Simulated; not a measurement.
## Two states of BaIrF₆

```xyz
8
Lattice="5.0658 0.0000 0.0000 -0.7893 4.8802 0.0000 0.0000 0.0000 17.6462" Properties=species:S:1:pos:R:3 pbc="T T T"
Ir    3.8981    4.4144    2.0782
F     3.9400    0.3308    3.6801
F     0.3117    3.8345    3.3246
F     0.6452    1.2351    1.7486
F    -0.3497    3.6262    0.4695
F     3.2109    0.1337    0.9523
F     2.9831    2.7554    2.3588
Ba    1.3536    1.4128    4.7023
```

Method: r2SCAN; PAW, plane waves to 500 eV, 4×4×1 (shifted by 0, 0.5, 0 steps) mesh, fermi-dirac occupations (width 0.1 eV), atoms fixed. The cell carries a charge of -2 e on a uniform background.

State A: Ir1 up (collinear spin). State B: no moments (no spin polarisation).

Q: Compare the two self-consistent states.

A: State A is lower by 14.8 meV an atom at zero smearing; in free energy at this smearing B lies +8.2 meV an atom from A.

```
state  free energy (meV/atom)  largest moment in a small sphere (μB)  net moment (μB/cell)  gap on mesh (eV)  pressure (GPa)  largest force (eV/Å)
    A                     0.0                                   0.32                  0.02             metal             n/a                  3.98
    B                     8.2                                   0.00                  0.00             metal             n/a                  4.03
```

Origin: a slab in vacuum, so it need not be a known compound. Caveats: the exchange-correlation potential is rough where the density is thin; the k mesh is coarse if the cell is a metal; atoms or cell far from equilibrium; charged cell with a uniform background; stress is the mean over slab and vacuum; odd electron count without spin polarisation, so a magnetic state may lie lower; correlation that this level lacks may open a gap in such a compound.

Time and hardware: of two timed runs behind this (inputs of 8 atoms), the shorter took 44 s of wall time and the longer 12 min, on one thread (processor not recorded). The program was a development build.
